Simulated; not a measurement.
## BiPdI, a known structure type with other elements, at an estimated volume

```yaml
crystal:
  lattice:
    - [4.13625, 0.00000, 0.00000]
    - [-2.06812, 3.58210, 0.00000]
    - [0.00000, 0.00000, 6.50512]
  atoms:
    - { symbol: Pd, position: [0.66670, 0.33330, 0.42270] }
    - { symbol: I, position: [0.33330, 0.66670, 0.72140] }
    - { symbol: Bi, position: [0.00000, 0.00000, 0.00000] }
```

Level: r2SCAN, no spin polarisation; 500 eV; 9×9×5 Γ-centred mesh; fermi-dirac occupations (width 0.1 eV); the program, fixed geometry.

**Question.** Is it stable against the elements?

**Answer.** 0.68 eV an atom against the elements' usual phases (free molecules for gases, crystals otherwise, with no correction for O₂ or N₂), so at this geometry it isn't bound against them. Relaxing would lower it.

**Question.** Describe some of the short contacts.

**Answer.** I–Bi at 3.00 Å: least valence density 0.30 e/Å³ and ELF 0.37 there. Pd–I at 3.08 Å: least valence density 0.20 e/Å³ and ELF 0.19 there. These are pseudo-fields; inside the PAW spheres they differ from the all-electron ones.

**Question.** Is the cell too large or too small?

**Answer.** The pressure is -1.7 GPa (compression positive), so with the atoms held at these fractions the cell would first shrink; the forces are large, so a full relaxation may end otherwise. The principal stresses -2.6, -1.3, -1.3 GPa differ, so its shape would change too.

**Question.** Which element gives electrons and which takes them?

**Answer.** Bader charges in e: Bi +0.43, Pd -0.13, I -0.30. In the mean Bi gives up most and I takes most.

**Question.** Where is the largest force?

**Answer.** The largest is on Bi3: 3.52 eV/Å, components (0.00, 0.00, 3.52). It makes 127° with the line to a nearest neighbour, I2 at 3.00 Å.

**Question.** Is there a gap?

**Answer.** Counting bands on this mesh leaves a gap of 0.24 eV, but it is narrow, so a finer mesh and a narrower smearing would have to settle it.

Origin: a known structure type with other elements, at an estimated volume, so it need not be a known compound. Caveats: atoms or cell far from equilibrium; the gap is not wide against the smearing.

It took 40 s on 1 thread of Intel(R) Xeon(R) 6975P-C (Granite Rapids), with other jobs on the host, peak memory 0.74 GiB, starting from a saved density. The time holds forces, stress, Bader, DOS, bands, ELF.
